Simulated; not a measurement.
A free-standing 1T monolayer of HfS2, relaxed with r2SCAN. In-plane lattice: a = 3.649 Å, b = 3.649 Å, γ = 120.0°; thickness between the outer nuclei 2.86 Å. Hf has 6 S at 2.55 Å; S has 3 Hf at 2.55 Å.

The axes x, y and z are those of this cell:
```
CELL_PARAMETERS angstrom
3.64898 0.00000 0.00000
-1.82449 3.16011 0.00000
0.00000 0.00000 30.43027
ATOMIC_POSITIONS crystal
Hf 0.00000 0.00000 0.29576
S 0.33333 0.66667 0.34280
S 0.66667 0.33333 0.24872
```
The sheet repeats along a and b alone.

Unstrained: PBE gives an indirect gap of 1.344 eV, from Γ to M; the least direct gap is 2.075 eV at Γ. With r2SCAN the valence top lies at Γ and the conduction bottom at M, 1.693 eV higher; the smallest vertical gap, at Γ, is 2.420 eV. The HSE06 gap is indirect, 2.190 eV (Γ to M), below the direct gap of 3.034 eV at Γ. Meshes: PBE 12×12×1, r2SCAN 12×12×1, HSE06 6×6×1. Strains are changes of length per length. After each strain the atoms were relaxed again with r2SCAN within the symmetry that the strain leaves, so tilts or polar shifts that break it weren't tested; points keep the names that they have in the unstrained zone. Spin-unpolarised throughout. Whether this structure exists isn't addressed.

Q: Apply in-plane biaxial -3.0 %. How far does the gap move, against the unstrained cell?

A: PBE: the gap goes from 1.344 to 0.947 eV (-0.397 eV); with r2SCAN the top three valence levels at Γ, grouped 2+1 from the top over 807 meV, become 2+1 over 1204 meV. r2SCAN: the gap goes from 1.693 to 1.276 eV (-0.417 eV). HSE06: the gap goes from 2.190 to 1.743 eV (-0.447 eV). The r2SCAN energy rises by 23.7 meV an atom.

Q: Estimate what in-plane biaxial +4.0 % does to the gap.

A: PBE: the gap goes from 1.344 to 1.762 eV (+0.418 eV); with r2SCAN the top three valence levels at Γ, grouped 2+1 from the top over 807 meV, become 2+1 over 388 meV. r2SCAN: the gap goes from 1.693 to 2.130 eV (+0.437 eV). HSE06: the gap goes from 2.190 to 2.660 eV (+0.470 eV). The r2SCAN energy rises by 36.8 meV an atom.

Q: Apply in-plane biaxial +2.0 %. How far does the gap move, against the unstrained cell?

A: PBE: the gap goes from 1.344 to 1.568 eV (+0.224 eV); with r2SCAN the top three valence levels at Γ, grouped 2+1 from the top over 807 meV, become 2+1 over 583 meV. r2SCAN: the gap goes from 1.693 to 1.927 eV (+0.234 eV). HSE06: the gap goes from 2.190 to 2.441 eV (+0.251 eV). The r2SCAN energy rises by 9.6 meV an atom.

Q: Apply uniaxial -0.5 % along x, other directions held. How far does the gap move, against the unstrained cell?

A: PBE: the gap goes from 1.344 to 1.297 eV (-0.047 eV); with r2SCAN the top three valence levels at Γ, grouped 2+1 from the top over 807 meV, become 1+1+1 over 852 meV. r2SCAN: the gap goes from 1.693 to 1.643 eV (-0.050 eV). HSE06: the gap goes from 2.190 to 2.137 eV (-0.053 eV). The r2SCAN energy rises by 0.3 meV an atom.

Spin-orbit coupling is left out, which matters wherever the heavy atoms make up the band edges.

The meshes of the hybrids are coarse, so their gaps aren't converged to the digits shown.

For some runs the program warns that the potential is rough where the density is thin, which bears on empty states near the vacuum.

The splittings at Γ are without spin-orbit coupling, which regroups them where it is of like size.

Wall-clock times with 3 atoms in the input: PBE single point (5 runs), 3.1 to 7.2 s each; r2SCAN single point (5 runs), 7.1 to 14 s each; HSE06 single point (5 runs), 81 s to 4.3 min each. They ran on 4 threads of Arm Neoverse V2. Launch command: `dft run input.yaml --threads 4 --pin off --max-ram 5529MiB --backend cpu --events-out ev --progress --plain --runs-dir out`. This isn't a like-for-like benchmark. The hosts were shared, and the program was a development build.
